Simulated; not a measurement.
# Relaxing YbAs in the rocksalt type

First guess:

```yaml
crystal:
  lattice:
    - [0.00000, 2.86193, 2.86193]
    - [2.86193, 0.00000, 2.86193]
    - [2.86193, 2.86193, 0.00000]
  atoms:
    - { symbol: Yb, position: [0.00000, 0.00000, 0.00000] }
    - { symbol: As, position: [0.50000, 0.50000, 0.50000] }
```

These are results of DFT, PBE, PAW with the program's default frozen-core files, scalar-relativistic, not measurements.

Cell and atoms relax within the symmetry of the start on a 10×10×10 k mesh with 0.05 eV Fermi–Dirac smearing.

The start is built from a prototype, known or not as a phase of this compound; the cutoff is 420 eV.

Semilocal functionals without a Hubbard term describe localised f shells poorly; where the shell is localised, the real material differs.

No spin–orbit coupling, which matters for the heavy atoms here.

(1) What is the pressure of the first guess?

(2) What does it relax to?

(3) How much energy does the relaxation release?

## Answers

(1) 2.72 GPa.

(2) a = 5.807 Å, b = 5.807 Å, c = 5.807 Å, α = 90.00°, β = 90.00°, γ = 90.00° (conventional cell), 24.47 Å³ per atom:
```
CELL_PARAMETERS angstrom
0.00000 2.90331 2.90331
2.90331 0.00000 2.90331
2.90331 2.90331 0.00000
ATOMIC_POSITIONS crystal
Yb 0.00000 0.00000 0.00000
As 0.50000 0.50000 0.50000
```

(3) 8 meV/atom.

Time and hardware: the run behind this (2 atoms in its input) needed 19 s (wall time) on one thread (processor not recorded). The program was a development build.
